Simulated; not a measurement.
All numbers below come from an electronic-structure code, DFT PBE, scalar-relativistic, plane waves, PAW, and for the lanthanide a 4f-in-core norm-conserving potential. Settings: cutoff 690 eV, Γ-centred meshes spaced at most about 0.3 Å⁻¹, and about 0.25 Å⁻¹ or finer for metals (2π included), Gaussian smearing. No spin polarisation in the final relaxations.

All energies are static (0 K, no zero-point motion).

Compare these two cells of HoTe3, each relaxed at this level.

A.

```
Ho Te
1.0
     6.64501    0.00000    0.00000
    -3.32250    5.75475    0.00000
     0.00000    0.00000    5.96949
Ho Te
2 6
Direct
  0.33333 0.66667 0.75000
  0.66667 0.33333 0.25000
  0.17399 0.34799 0.25000
  0.17399 0.82601 0.25000
  0.65201 0.82601 0.25000
  0.82601 0.65201 0.75000
  0.82601 0.17399 0.75000
  0.34799 0.17399 0.75000
```

B.

```
Ho Te
1.0
     4.85757    0.00000    0.00000
     0.00000    4.85757    0.00000
     0.00000    0.00000    4.85757
Ho Te
1 3
Cartesian
  0.0000 0.0000 0.0000
  2.4288 2.4288 0.0000
  2.4288 0.0000 2.4288
  0.0000 2.4288 2.4288
```

Task: Which would you expect to be lower, and how large is the difference?

Result: A is lower, by 144 meV/atom. A has the Ni3Sn (D0_19) type, space group P6_3/mmc (No. 194), 28.5 Å³/atom and no gap on its mesh; B has the Cu3Au (L1_2) type, space group Pm-3m (No. 221), 28.7 Å³/atom and no gap. In A, around Ho lie 12 Te at 3.32–3.50 Å; around Te lie 2 Te at 3.18 Å, 4 Ho at 3.32–3.50 Å and 6 Te at 3.47–3.59 Å. In B, Ho is surrounded by 12 Te at 3.43 Å; Te is surrounded by 4 Ho at 3.43 Å and 8 Te at 3.43 Å. Both come from invented guesses. A third cell relaxed alike, in Im-3m, lies 51 meV/atom below the lower of the two. The part of the Crystallography Open Database at hand lists HoTe3 in space group No. 63, which no cell shown has.

These runs have no spin–orbit coupling, which can matter for Te. In Pm-3m an odd number of valence electrons (the lanthanide is held trivalent, its 4f shell in the core) allows no gap without spin; another valence of the lanthanide, a larger cell or a magnetic state could open one. Cells relaxed within their symmetry can be saddle points.

The lanthanide is trivalent by construction, without f bands, f moments or other valences.

Cost: 3 of the runs behind this (PBE cell relaxation; inputs of 4 to 8 atoms) took 3.6 to 20 min of wall time each, on one thread of Intel Xeon at 2.5 GHz (Skylake/Cascade Lake). Launch command: `dft run input.yaml --threads 1 --pin off --max-ram 2560MiB --backend cpu --events-out ev --progress --plain --runs-dir out`. The hosts were shared with other jobs. The program was a development build.
